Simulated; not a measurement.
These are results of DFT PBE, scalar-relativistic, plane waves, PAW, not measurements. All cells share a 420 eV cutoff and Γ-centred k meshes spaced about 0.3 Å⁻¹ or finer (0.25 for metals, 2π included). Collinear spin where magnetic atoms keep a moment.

All energies are static (0 K, no zero-point motion).

Two relaxed structures of Rb2ZrH4:

1. (no moments)

```
Rb Zr H
1.0
     1.85544    1.07124   11.65653
    -1.85544    1.07124   11.65653
     0.00000   -2.14247   11.65653
Rb Zr H
2 1 4
Direct
  0.76534 0.76534 0.76534
  0.23466 0.23466 0.23466
  0.00000 0.00000 0.00000
  0.94268 0.94268 0.94268
  0.05732 0.05732 0.05732
  0.65852 0.65852 0.65852
  0.34148 0.34148 0.34148
```

2. (ferromagnetic moments up to 0.3 μB)

```
Rb Zr H
1.0
    -2.07964    2.07964    7.65165
     2.07964   -2.07964    7.65165
     2.07964    2.07964   -7.65165
Rb Zr H
2 1 4
Cartesian
  0.0000 0.0000 10.0037
  0.0000 0.0000 5.2996
  0.0000 0.0000 0.0000
  0.0000 0.0000 13.2037
  0.0000 0.0000 2.0996
  0.0000 2.0796 0.0000
  2.0796 0.0000 0.0000
```

**Question.** Which would you expect to be lower, and how large is the difference?

**Answer.** Cell 1 is lower, by 30 meV/atom. Cell 1 has space group R-3m (No. 166), 19.9 Å³/atom and no gap on its mesh; cell 2 has the K2NiF4 type, space group I4/mmm (No. 139), 18.9 Å³/atom and no gap. Counting H atoms around Rb and Zr (those within 1.25 times the shortest such distance or 1.15 times the sum of covalent radii), cell 1 has Rb 3, Zr 8 and cell 2 has Rb 9, Zr 6. Their magnetic states differ too. The lower one is the more open, so pressure narrows the difference. In cell 1, around Rb lie 3 H at 2.58 Å, 6 Rb at 3.71 Å, 4 H at 3.74–3.82 Å and 3 Zr at 4.06 Å; around Zr lie 2 H at 2.00 Å, 6 H at 2.16 Å, 6 Zr at 3.71 Å and 6 Rb at 4.06 Å; around H on its first site lie 1 Zr at 2.00 Å and 3 Rb at 2.58 Å; 1 more site not described. In cell 2, around Rb lie 4 H at 2.95 Å, 5 H at 3.14–3.20 Å and 4 Zr at 3.77 Å; Zr has 6 H at 2.08–2.10 Å and 8 Rb at 3.77 Å; H on a site of symmetry 4mm is surrounded by 1 Zr at 2.10 Å, 4 Rb at 2.95 Å, 4 H at 2.96 Å and 1 Rb at 3.20 Å; 1 more site not described. Both come from trial cells of a structure search.

The zero gap of R-3m may come from the functional, which often closes small gaps, or the cell may be a true semimetal. With hydrogen, zero-point motion can shift such differences by 10 meV/atom or more. The magnetic state reached may not be the lowest. Trial moments fell under 0.15 μB along the way in R-3m; another start might hold them. With atoms moved at random, cell 1 came back. Cell 2 had no clear such test and can be a saddle point. Some types were kept out of the candidates beforehand, so the set may lack a known form.

Wall time of the runs with 7 atoms in the input, where recorded: PBE single point, 1.9 min; PBE cell relaxation (2 runs), 13 to 16 min each. They ran on one thread of Intel Xeon at 2.5 GHz (Skylake/Cascade Lake). Launch command: `dft run input.yaml --threads 1 --pin off --max-ram 2560MiB --backend cpu --events-out ev --progress --plain --runs-dir out`. The times give a sense of scale, and aren't a controlled comparison. The hosts were shared, so the times are rough. The program was a development build.
